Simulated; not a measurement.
All numbers below come from DFT PBE, scalar-relativistic, plane waves, PAW. Several structures of B₃F₂ were relaxed, and the powder pattern of one of them was computed from 10° to 70° in 2θ (λ = 1.5406 Å; lines under 1 % are left out).

Cu Kα1 powder pattern (kinematic, no thermal factors).
2θ (°) (relative intensity): 18.93 (100), 26.77 (5), 32.99 (5), 38.21 (49), 38.40 (11), 42.98 (56), 47.43 (1), 55.15 (23), 55.29 (6), 58.85 (11), 59.12 (6), 69.20 (5)

Task: Which structure gives it?
1.

```
B F
1.0
     2.55920    0.00000    0.00000
    -1.27960    2.21634    0.00000
     0.00000    0.00000   22.08349
B F
6 4
Direct
  0.00000 0.00000 0.25000
  0.00000 0.00000 0.75000
  0.33333 0.66667 0.02241
  0.66667 0.33333 0.52241
  0.33333 0.66667 0.47759
  0.66667 0.33333 0.97759
  0.33333 0.66667 0.08239
  0.66667 0.33333 0.58239
  0.33333 0.66667 0.41761
  0.66667 0.33333 0.91761
```

2.

```
B F
1.0
     2.38050    0.00000    0.00000
     0.56561    2.34193    0.00000
     0.16044    0.24713   10.82130
B F
3 2
Cartesian
  0.2374 0.2738 10.8194
  0.9260 0.8001 4.9424
  2.1421 1.7756 5.8798
  0.9001 0.7810 3.6142
  2.1679 1.7947 7.2081
```

3.

```
B F
1.0
     3.32807    0.00000    0.00000
     0.00000    3.32807    0.00000
     0.00000    0.00000    4.68408
B F
3 2
Cartesian
  1.6640 0.0000 3.7892
  0.0000 1.6640 3.7892
  0.0000 0.0000 3.2256
  1.6640 0.0000 0.4613
  0.0000 1.6640 0.4613
```

Result: 3. Its strongest line, at 2θ = 18.93°, has d = λ/(2 sin θ) = 4.684 Å and is the (0 0 1) reflection of the conventional P4mm cell with a = 3.328 Å, c = 4.684 Å. The others have their strongest lines at 42.6° (1); 24.7° (2).

The cells needn't be stable.
